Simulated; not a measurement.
# Slab of diamond Ge (111), 4 layers

The slab is cut from the diamond crystal, the stable phase, as relaxed on PAW files (22.84 Å³/atom), with 16 Å of vacuum and a dipole correction:

```
CELL_PARAMETERS angstrom
4.01228 0.00000 0.00000
-2.00614 3.47474 0.00000
0.00000 0.00000 20.09500
ATOMIC_POSITIONS crystal
Ge 0.16667 0.33333 0.39811
Ge 0.50000 0.00000 0.43887
Ge 0.50000 0.00000 0.56113
Ge 0.83333 0.66667 0.60189
```

Level of theory: DFT with r²SCAN, scalar-relativistic, in the program; a Γ-centred 9×9×1 k mesh, Fermi–Dirac smearing of 0.02 eV, no spin polarisation. LAPW: all electrons, basis error target 1 meV/atom; PAW: frozen-core files, cutoff 500 eV.

The bulk energy comes from a cell in the slab's orientation on a 9×9×3 mesh. The surface energy is (E(slab) − N·E(bulk))/2A at zero smearing, the mean of both faces; thin slabs carry quantum-size effects.

The PAW files were made under PBE. Real surfaces of this kind reconstruct, which a 1×1 cell forbids.

As cut, the LAPW slab lies 1.852 eV above 4 atoms of bulk. What surface energy is that?

Over two faces of 13.94 Å² it is 66.4 meV/Å², and times 16.02 J/m² per eV/Å² that gives γ = 1.064 J/m².

```tsv
method	γ as cut (J/m²)	γ relaxed (J/m²)	Φ as cut (eV)	Φ relaxed (eV)
LAPW	1.064	1.021	4.78	4.85
PAW	1.064	1.020	4.78	4.85
```

How do the spacings between the planes relax?

From the bottom face up: d12 -10.8 % of 0.819 Å, d23 +8.0 % of 2.457 Å, d34 -10.8 % of 0.819 Å.

What changes if the vacuum is set to 9 Å?

LAPW then gives: no gap, work function 4.84 eV; PAW: no gap, work function 4.83 eV. The program warns that the vacuum is too thin.

What changes if the images along the normal are cut off in place of the dipole correction?

LAPW then gives: no gap, work function 4.85 eV; PAW: no gap, work function 4.85 eV.

A 2p core hole is made on one atom of each kind in every 1×1 cell (PAW hole dataset, neutral cell, valence without spin). What does it cost by layer?

layer 1 1229.70 eV, layer 2 1230.17 eV. Shifts between layers mean more than the absolute values, and a whole layer of holes screens otherwise than one hole.

Timing: 11 timed runs behind this (inputs of 4 to 6 atoms) took 14 s to 3.8 min of wall time each (median 75 s), on one thread of Intel Xeon Platinum 8488C (Sapphire Rapids). Launch command: `dft run input.yaml --threads 1 --pin off --max-ram 3584MiB --backend cpu --events-out ev --progress --plain --runs-dir out`. The hosts were shared, so the times are rough. The program was a development build.
